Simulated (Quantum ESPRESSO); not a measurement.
# LiF (Griceite): zone-centre phonons, part 3 of 4

Aim: the zone-centre modes of LiF (Griceite).

Quantum ESPRESSO 7.5; DFT LDA, scalar-relativistic, plane waves, PseudoDojo norm-conserving pseudopotentials.

So far. Step 6 (Zone-centre analysis): The rule moves no optical mode by more than 0.1 cm⁻¹. Step 7 (The LO-TO splitting (1 0 0)): The field moves one mode, from 343 to 672 cm⁻¹; the others stay.

## (9) Zone-centre response, volume × 0.94

It starts from a fresh copy of the ground state of step 8.

Input file ph.in:

```
phonons
&INPUTPH
  prefix = 'x'
  outdir = './tmp'
  fildyn = 's.dyn'
  tr2_ph = 1.0d-18
  epsil  = .true.
/
0.000000000000 0.000000000000 0.000000000000
```

Launch:

```console
$ OMP_NUM_THREADS=1 mpirun -n 4 ph.x -nk 4 -in ph.in > ph.out
```

What it wrote:

```text
[banners, grids, parts of the stress and lines that vanish by symmetry left out]
[banner, memory and clock lines left out]
Program PHONON v.7.5

     ./tmp/x.save/

     IMPORTANT: XC functional enforced from input :
     Exchange-correlation= PW
                           (   1   4   0   0   0   0   0)
     Any further DFT definition will be discarded
     Please, verify this is what you really want

     G-vector sticks info

     Reading collected, re-writing distributed wavefunctions in ./tmp/

     Number and degeneracy of irreps per q-point
       N         xq(1)         xq(2)         xq(3)   N irreps
       1   0.000000000   0.000000000   0.000000000       2
        3   3

     Calculation of q =    0.0000000   0.0000000   0.0000000

     phonons

     bravais-lattice index     =            2
     lattice parameter (alat)  =       7.2286  a.u.
     unit-cell volume          =      94.4277 (a.u.)^3
     number of atoms/cell      =            2
     number of atomic types    =            2
     kinetic-energy cut-off    =      92.0000  Ry
     charge density cut-off    =     368.0000  Ry
     convergence threshold     =      1.0E-18
     beta                      =       0.7000
     number of iterations used =            4
     Exchange-correlation= PW
                           (   1   4   0   0   0   0   0)

     celldm(1)=    7.22858  celldm(2)=    0.00000  celldm(3)=    0.00000
     celldm(4)=    0.00000  celldm(5)=    0.00000  celldm(6)=    0.00000

     crystal axes: (cart. coord. in units of alat)
               a(1) = ( -0.5000  0.0000  0.5000 )
               a(2) = (  0.0000  0.5000  0.5000 )
               a(3) = ( -0.5000  0.5000  0.0000 )

     reciprocal axes: (cart. coord. in units 2 pi/alat)
               b(1) = ( -1.0000 -1.0000  1.0000 )
               b(2) = (  1.0000  1.0000  1.0000 )
               b(3) = ( -1.0000  1.0000 -1.0000 )

     Atoms inside the unit cell:

     Cartesian axes

     site n.  atom      mass           positions (alat units)
        1  Li      6.9400   tau(    1) = (    0.00000    0.00000    0.00000  )
        2  F      18.9984   tau(    2) = (   -0.50000    0.50000    0.50000  )

     Computing dynamical matrix for
                    q = (   0.0000000   0.0000000   0.0000000 )

     49 Sym.Ops. (with q -> -q+G )

     G cutoff =  487.0733  (  11191 G-vectors)     FFT grid: ( 32, 32, 32)
     number of k points=    72
                       cart. coord. in units 2pi/alat
        k(    1) = (   0.0000000   0.0000000   0.0000000), wk =   0.0011574
        k(    2) = (  -0.0833333   0.0833333  -0.0833333), wk =   0.0092593
        k(    3) = (  -0.1666667   0.1666667  -0.1666667), wk =   0.0092593
        [... further k-points left out ...]

     PseudoPot. # 1 for Li read from file:
     ./pseudo/Li.upf
     Pseudo is Norm-conserving, Zval =  3.0
     Using radial grid of 1944 points,  4 beta functions with:
                l(1) =   0
                l(2) =   0
                l(3) =   1
                l(4) =   1

     PseudoPot. # 2 for F  read from file:
     ./pseudo/F.upf
     Pseudo is Norm-conserving + core correction, Zval =  7.0
     Using radial grid of  824 points,  5 beta functions with:
                l(1) =   0
                l(2) =   0
                l(3) =   1
                l(4) =   1
                l(5) =   2

     Mode symmetry, O_h (m-3m)  point group:

     Electric field:
     Dielectric constant
     Born effective charges as d Force / d E

     Atomic displacements:
     There are    2 irreducible representations

     Representation     1      3 modes -  To be done

     Representation     2      3 modes -  To be done

     Alpha used in Ewald sum =   2.8000

     Electric Fields Calculation

      iter #   1   av.it.:   5.2
      thresh= 1.000E-02 alpha_mix =  0.700 |ddv_scf|^2 =  5.864E-09

      iter #   2   av.it.:  10.2
      thresh= 7.658E-06 alpha_mix =  0.700 |ddv_scf|^2 =  8.320E-11

      iter #   3   av.it.:  10.0
      thresh= 9.121E-07 alpha_mix =  0.700 |ddv_scf|^2 =  4.218E-12

      iter #   4   av.it.:  10.0
      thresh= 2.054E-07 alpha_mix =  0.700 |ddv_scf|^2 =  5.132E-14

      iter #   5   av.it.:  10.1
      thresh= 2.265E-08 alpha_mix =  0.700 |ddv_scf|^2 =  6.908E-17

      iter #   6   av.it.:  10.2
      thresh= 8.311E-10 alpha_mix =  0.700 |ddv_scf|^2 =  6.741E-20

     End of electric fields calculation

          Dielectric constant in cartesian axis

          (       2.132320946       0.000000000       0.000000000 )
          (       0.000000000       2.132320946      -0.000000000 )
          (       0.000000000      -0.000000000       2.132320946 )

          Effective charges (d Force / dE) in cartesian axis without acoustic sum rule applied (asr)

           atom    1  Li    Mean Z*:        1.03500
      Ex  (        1.03500        0.00000        0.00000 )
      Ey  (        0.00000        1.03500       -0.00000 )
      Ez  (        0.00000       -0.00000        1.03500 )
           atom    2  F     Mean Z*:       -1.03497
      Ex  (       -1.03497       -0.00000        0.00000 )
      Ey  (       -0.00000       -1.03497       -0.00000 )
      Ez  (        0.00000       -0.00000       -1.03497 )

          Effective charges Sum: Mean:        0.00003
              0.00003       -0.00000        0.00000
             -0.00000        0.00003       -0.00000
              0.00000       -0.00000        0.00003

          Effective charges (d Force / dE) in cartesian axis with asr applied:
           atom    1  Li    Mean Z*:        1.03499
      E*x (        1.03499        0.00000        0.00000 )
      E*y (        0.00000        1.03499        0.00000 )
      E*z (        0.00000        0.00000        1.03499 )
           atom    2  F     Mean Z*:       -1.03499
      E*x (       -1.03499       -0.00000       -0.00000 )
      E*y (       -0.00000       -1.03499       -0.00000 )
      E*z (       -0.00000       -0.00000       -1.03499 )

     Representation #   1 modes #   1   2   3

     Self-consistent Calculation

      iter #   1   av.it.:   6.8
      thresh= 1.000E-02 alpha_mix =  0.700 |ddv_scf|^2 =  2.772E-06

      iter #   2   av.it.:  10.5
      thresh= 1.665E-04 alpha_mix =  0.700 |ddv_scf|^2 =  2.615E-09

      iter #   3   av.it.:  10.5
      thresh= 5.113E-06 alpha_mix =  0.700 |ddv_scf|^2 =  1.903E-10

      iter #   4   av.it.:  10.7
      thresh= 1.379E-06 alpha_mix =  0.700 |ddv_scf|^2 =  1.162E-12

      iter #   5   av.it.:  10.3
      thresh= 1.078E-07 alpha_mix =  0.700 |ddv_scf|^2 =  3.365E-15

      iter #   6   av.it.:  10.4
      thresh= 5.801E-09 alpha_mix =  0.700 |ddv_scf|^2 =  1.045E-17

      iter #   7   av.it.:  10.1
      thresh= 3.232E-10 alpha_mix =  0.700 |ddv_scf|^2 =  3.447E-19

     End of self-consistent calculation

     Convergence has been achieved

     Representation #   2 modes #   4   5   6

     Self-consistent Calculation

      iter #   1   av.it.:   5.1
      thresh= 1.000E-02 alpha_mix =  0.700 |ddv_scf|^2 =  2.918E-07

      iter #   2   av.it.:   9.6
      thresh= 5.402E-05 alpha_mix =  0.700 |ddv_scf|^2 =  9.817E-09

      iter #   3   av.it.:  10.0
      thresh= 9.908E-06 alpha_mix =  0.700 |ddv_scf|^2 =  1.313E-11

      iter #   4   av.it.:  10.3
      thresh= 3.623E-07 alpha_mix =  0.700 |ddv_scf|^2 =  4.267E-13

      iter #   5   av.it.:  10.4
      thresh= 6.532E-08 alpha_mix =  0.700 |ddv_scf|^2 =  2.410E-15

      iter #   6   av.it.:  10.6
      thresh= 4.910E-09 alpha_mix =  0.700 |ddv_scf|^2 =  1.549E-18

      iter #   7   av.it.:  10.4
      thresh= 1.245E-10 alpha_mix =  0.700 |ddv_scf|^2 =  1.207E-19

     End of self-consistent calculation

     Convergence has been achieved

     Number of q in the star =    1
     List of q in the star:
          1   0.000000000   0.000000000   0.000000000

          Dielectric constant in cartesian axis

          (       2.132320946       0.000000000       0.000000000 )
          (       0.000000000       2.132320946      -0.000000000 )
          (       0.000000000      -0.000000000       2.132320946 )

          Effective charges (d Force / dE) in cartesian axis without acoustic sum rule applied (asr)

           atom    1  Li    Mean Z*:        1.03500
      Ex  (        1.03500        0.00000        0.00000 )
      Ey  (        0.00000        1.03500       -0.00000 )
      Ez  (        0.00000       -0.00000        1.03500 )
           atom    2  F     Mean Z*:       -1.03497
      Ex  (       -1.03497       -0.00000        0.00000 )
      Ey  (       -0.00000       -1.03497       -0.00000 )
      Ez  (        0.00000       -0.00000       -1.03497 )

          Effective charges Sum: Mean:        0.00003
              0.00003       -0.00000        0.00000
             -0.00000        0.00003       -0.00000
              0.00000       -0.00000        0.00003

          Effective charges (d Force / dE) in cartesian axis with asr applied:
           atom    1  Li    Mean Z*:        1.03499
      E*x (        1.03499        0.00000        0.00000 )
      E*y (        0.00000        1.03499        0.00000 )
      E*z (        0.00000        0.00000        1.03499 )
           atom    2  F     Mean Z*:       -1.03499
      E*x (       -1.03499       -0.00000       -0.00000 )
      E*y (       -0.00000       -1.03499       -0.00000 )
      E*z (       -0.00000       -0.00000       -1.03499 )

     Diagonalizing the dynamical matrix

     q = (    0.000000000   0.000000000   0.000000000 )

 **************************************************************************
     freq (    1) =       0.079482 [THz] =       2.651220 [cm-1]
     freq (    2) =       0.079482 [THz] =       2.651220 [cm-1]
     freq (    3) =       0.079482 [THz] =       2.651220 [cm-1]
     freq (    4) =      11.952443 [THz] =     398.690597 [cm-1]
     freq (    5) =      11.952443 [THz] =     398.690597 [cm-1]
     freq (    6) =      11.952443 [THz] =     398.690597 [cm-1]
 **************************************************************************

     Mode symmetry, O_h (m-3m)  point group:

     freq (   1-   3) =          2.7  [cm-1]   --> T_1u G_15  G_4- I
     freq (   4-   6) =        398.7  [cm-1]   --> T_1u G_15  G_4- I
```

It took 21 s on 4 MPI ranks of Intel Xeon Platinum 8375C at 2.90GHz (Ice Lake), shared host.

This step gave:

```
largest acoustic frequency at the zone centre before the sum rule : 2.65 cm⁻¹
highest optical zone-centre mode (no LO-TO term)                  : 398.7 cm⁻¹
lowest optical zone-centre mode                                   : 398.7 cm⁻¹
mean high-frequency dielectric constant                           : 2.132
largest Born charge in size (third of the trace)                  : 1.035 e
```

Born charge (rows field, columns displacement), before the sum rule (e), principal values of the symmetric part by kind of site:

```csv
atom,atoms with these values,low,middle,high,mean
Li1,1,1.03,1.03,1.03,1.03
F2,1,-1.03,-1.03,-1.03,-1.03
```

In full for F2:

```
-1.03  0.00  0.00
 0.00 -1.03  0.00
 0.00  0.00 -1.03
```

High-frequency dielectric tensor:

```
2.13 0.00 0.00
0.00 2.13 0.00
0.00 0.00 2.13
```

The highest optical mode without the LO-TO term lies at 398.7 cm⁻¹.

## (10) Ground state, volume × 0.97

Input file scf.in:

```
&CONTROL
  calculation = 'scf'
  prefix      = 'x'
  outdir      = './tmp'
  pseudo_dir  = './pseudo'
  tprnfor     = .true.
  tstress     = .true.
/
&SYSTEM
  ibrav       = 2
  celldm(1)   = 7.30467793
  nat         = 2
  ntyp        = 2
  ecutwfc     = 92.0
  occupations = 'fixed'
  nbnd        = 7
/
&ELECTRONS
  conv_thr         = 1.0d-12
  mixing_beta      = 0.7
  electron_maxstep = 100
/
ATOMIC_SPECIES
 Li      6.9400  Li.upf
 F      18.9984  F.upf
ATOMIC_POSITIONS crystal
 Li     0.000000000   0.000000000   0.000000000
 F      0.500000000   0.500000000   0.500000000
K_POINTS automatic
 12 12 12 0 0 0
```

Launch:

```console
$ OMP_NUM_THREADS=1 mpirun -n 4 pw.x -nk 4 -in scf.in > scf.out
```

What it wrote:

```text
[banners, grids, parts of the stress and lines that vanish by symmetry left out]
[banner, memory and clock lines left out]
Program PWSCF v.7.5

[...]
kinetic-energy cutoff     =      92.0000  Ry
     charge density cutoff     =     368.0000  Ry
     scf convergence threshold =      1.0E-12
[...]
Exchange-correlation= SLA  PW   NOGX NOGC
                           (   1   4   0   0   0   0   0)
[...]
48 Sym. Ops., with inversion, found
[...]
number of k points=    72
[...]
End of self-consistent calculation
[...]
highest occupied, lowest unoccupied level (ev):     1.5636   11.6333
!    total energy              =     -63.66291465 Ry
[...]
convergence has been achieved in  10 iterations
[...]
atom    1 type  1   force =     0.00000000    0.00000000    0.00000000
     atom    2 type  2   force =     0.00000000    0.00000000    0.00000000
     Total force =     0.000000     Total SCF correction =     0.000000
[...]
total   stress  (Ry/bohr**3)                   (kbar)     P=       28.21
[...]
XML data file, charge density, pseudopotentials, collected wavefunctions
```

It took 2.8 s on 4 MPI ranks.

This step gave:

```
volume per atom   : 7.220 Å³
pressure          : 2.821 GPa
gap on the k-mesh : 10.07 eV
```

## (11) Linear response at Γ, volume × 0.97

It starts from a fresh copy of the ground state of step 10.

ph.in is that of step 9.

Launch:

```console
$ OMP_NUM_THREADS=1 mpirun -n 4 ph.x -nk 4 -in ph.in > ph.out
```

What it wrote:

```text
[banners, grids, parts of the stress and lines that vanish by symmetry left out]
[banner, memory and clock lines left out]
Program PHONON v.7.5

[...]
Exchange-correlation= PW
                           (   1   4   0   0   0   0   0)
[...]
kinetic-energy cut-off    =      92.0000  Ry
     charge density cut-off    =     368.0000  Ry
     convergence threshold     =      1.0E-18
[...]
Exchange-correlation= PW
                           (   1   4   0   0   0   0   0)
[...]
q = (   0.0000000   0.0000000   0.0000000 )
     49 Sym.Ops. (with q -> -q+G )
     G cutoff =  497.3822  (  11575 G-vectors)     FFT grid: ( 32, 32, 32)
     number of k points=    72
[...]
Mode symmetry, O_h (m-3m)  point group:
[...]
Dielectric constant
[...]
End of electric fields calculation
          Dielectric constant in cartesian axis
          (       2.122873064      -0.000000000      -0.000000000 )
[...]
Ey  (       -0.00000        1.03848        0.00000 )
      Ez  (       -0.00000        0.00000        1.03848 )
           atom    2  F     Mean Z*:       -1.03845
      Ex  (       -1.03845       -0.00000       -0.00000 )
      Ey  (       -0.00000       -1.03845        0.00000 )
      Ez  (       -0.00000        0.00000       -1.03845 )
          Effective charges Sum: Mean:        0.00003
[...]
Effective charges (d Force / dE) in cartesian axis with asr applied:
           atom    1  Li    Mean Z*:        1.03846
[...]
atom    2  F     Mean Z*:       -1.03846
[...]
q = (    0.000000000   0.000000000   0.000000000 )
[...]
freq (    1) =       0.055708 [THz] =       1.858235 [cm-1]
     freq (    2) =       0.055708 [THz] =       1.858235 [cm-1]
     freq (    3) =       0.055708 [THz] =       1.858235 [cm-1]
     freq (    4) =      11.098710 [THz] =     370.213107 [cm-1]
     freq (    5) =      11.098710 [THz] =     370.213107 [cm-1]
     freq (    6) =      11.098710 [THz] =     370.213107 [cm-1]
[...]
Mode symmetry, O_h (m-3m)  point group:
     freq (   1-   3) =          1.9  [cm-1]   --> T_1u G_15  G_4- I
     freq (   4-   6) =        370.2  [cm-1]   --> T_1u G_15  G_4- I
```

Run time: 22 s. Hardware: 4 MPI ranks.

This step gave:

| Item | Value |
| --- | --- |
| largest acoustic frequency at the zone centre before the sum rule | 1.86 cm⁻¹ |
| highest optical zone-centre mode (no LO-TO term) | 370.2 cm⁻¹ |
| lowest optical zone-centre mode | 370.2 cm⁻¹ |
| mean high-frequency dielectric constant | 2.123 |
| largest Born charge in size (third of the trace) | 1.038 e |

Born charge (rows field, columns displacement), before the sum rule (e), principal values of the symmetric part by kind of site:

```csv
atom,atoms with these values,low,middle,high,mean
Li1,1,1.04,1.04,1.04,1.04
F2,1,-1.04,-1.04,-1.04,-1.04
```

In full for F2:

```
-1.04  0.00  0.00
 0.00 -1.04  0.00
 0.00  0.00 -1.04
```

The highest optical mode without the LO-TO term lies at 370.2 cm⁻¹, -28.5 from the run before.

## (12) Ground state, volume × 1.03

scf.in: that of step 10 with these lines changed.

```diff
@@ -10,3 +10,3 @@
   ibrav       = 2
-  celldm(1)   = 7.30467793
+  celldm(1)   = 7.45228695
   nat         = 2
```

Launch:

```console
$ OMP_NUM_THREADS=1 mpirun -n 4 pw.x -nk 4 -in scf.in > scf.out
```

What it wrote:

```text
[banners, grids, parts of the stress and lines that vanish by symmetry left out]
[banner, memory and clock lines left out]
Program PWSCF v.7.5

[...]
kinetic-energy cutoff     =      92.0000  Ry
     charge density cutoff     =     368.0000  Ry
     scf convergence threshold =      1.0E-12
[...]
Exchange-correlation= SLA  PW   NOGX NOGC
                           (   1   4   0   0   0   0   0)
[...]
48 Sym. Ops., with inversion, found
[...]
number of k points=    72
[...]
End of self-consistent calculation
[...]
highest occupied, lowest unoccupied level (ev):     1.0271   10.4866
!    total energy              =     -63.66294490 Ry
[...]
convergence has been achieved in  10 iterations
[...]
atom    1 type  1   force =     0.00000000    0.00000000    0.00000000
     atom    2 type  2   force =     0.00000000    0.00000000    0.00000000
     Total force =     0.000000     Total SCF correction =     0.000000
[...]
total   stress  (Ry/bohr**3)                   (kbar)     P=      -24.27
[...]
XML data file, charge density, pseudopotentials, collected wavefunctions
```

Run time: 3.6 s. Hardware: 4 MPI ranks; 14 s of CPU time.

Read from the output:

```
volume per atom   : 7.666 Å³
pressure          : -2.427 GPa
gap on the k-mesh : 9.459 eV
```

## (13) Linear response at Γ, volume × 1.03

It starts from a fresh copy of the ground state of step 12.

ph.in is that of step 11.

Launch:

```console
$ OMP_NUM_THREADS=1 mpirun -n 4 ph.x -nk 4 -in ph.in > ph.out
```

What it wrote:

```text
[banners, grids, parts of the stress and lines that vanish by symmetry left out]
[banner, memory and clock lines left out]
Program PHONON v.7.5

[...]
Exchange-correlation= PW
                           (   1   4   0   0   0   0   0)
[...]
kinetic-energy cut-off    =      92.0000  Ry
     charge density cut-off    =     368.0000  Ry
     convergence threshold     =      1.0E-18
[...]
Exchange-correlation= PW
                           (   1   4   0   0   0   0   0)
[...]
q = (   0.0000000   0.0000000   0.0000000 )
     49 Sym.Ops. (with q -> -q+G )
     G cutoff =  517.6870  (  12339 G-vectors)     FFT grid: ( 36, 36, 36)
     number of k points=    72
[...]
Mode symmetry, O_h (m-3m)  point group:
[...]
Dielectric constant
[...]
End of electric fields calculation
          Dielectric constant in cartesian axis
          (       2.105069877       0.000000000       0.000000000 )
[...]
Ey  (        0.00000        1.04501       -0.00000 )
      Ez  (        0.00000       -0.00000        1.04501 )
           atom    2  F     Mean Z*:       -1.04497
      Ex  (       -1.04497        0.00000        0.00000 )
      Ey  (        0.00000       -1.04497        0.00000 )
      Ez  (        0.00000       -0.00000       -1.04497 )
          Effective charges Sum: Mean:        0.00003
[...]
Effective charges (d Force / dE) in cartesian axis with asr applied:
           atom    1  Li    Mean Z*:        1.04499
[...]
atom    2  F     Mean Z*:       -1.04499
[...]
q = (    0.000000000   0.000000000   0.000000000 )
[...]
freq (    1) =       0.049036 [THz] =       1.635659 [cm-1]
     freq (    2) =       0.049036 [THz] =       1.635659 [cm-1]
     freq (    3) =       0.049036 [THz] =       1.635659 [cm-1]
     freq (    4) =       9.488318 [THz] =     316.496227 [cm-1]
     freq (    5) =       9.488318 [THz] =     316.496227 [cm-1]
     freq (    6) =       9.488318 [THz] =     316.496227 [cm-1]
[...]
Mode symmetry, O_h (m-3m)  point group:
     freq (   1-   3) =          1.6  [cm-1]   --> T_1u G_15  G_4- I
     freq (   4-   6) =        316.5  [cm-1]   --> T_1u G_15  G_4- I
```

The job ended after 38 s (4 MPI ranks; 2.5 min of CPU time).

This step gave:

```
miss of the charge sum rule                                       : 4.00e-5 e
largest acoustic frequency at the zone centre before the sum rule : 1.64 cm⁻¹
highest optical zone-centre mode (no LO-TO term)                  : 316.5 cm⁻¹
lowest optical zone-centre mode                                   : 316.5 cm⁻¹
mean high-frequency dielectric constant                           : 2.105
largest Born charge in size (third of the trace)                  : 1.045 e
```

Born charge (rows field, columns displacement), before the sum rule (e), principal values of the symmetric part by kind of site:

```csv
atom,atoms with these values,low,middle,high,mean
Li1,1,1.04,1.04,1.04,1.04
F2,1,-1.04,-1.04,-1.04,-1.04
```

In full for Li1:

```
1.04 0.00 0.00
0.00 1.04 0.00
0.00 0.00 1.04
```

The highest optical mode without the LO-TO term lies at 316.5 cm⁻¹, -53.7 from the run before.

(Continued in part 4 of 4.)

[Host names and launcher messages were left out of these logs when they were recorded.]

[Logs are printed without paths, hosts, clocks, repeated set-up lines and the standing remarks that a program may print on its own settings, such as how far it seeks lower states.]

[Hosts, paths, dates, database ids (printed as entryN), source tags and the programs' standing remarks are cut or masked in the printed files.]
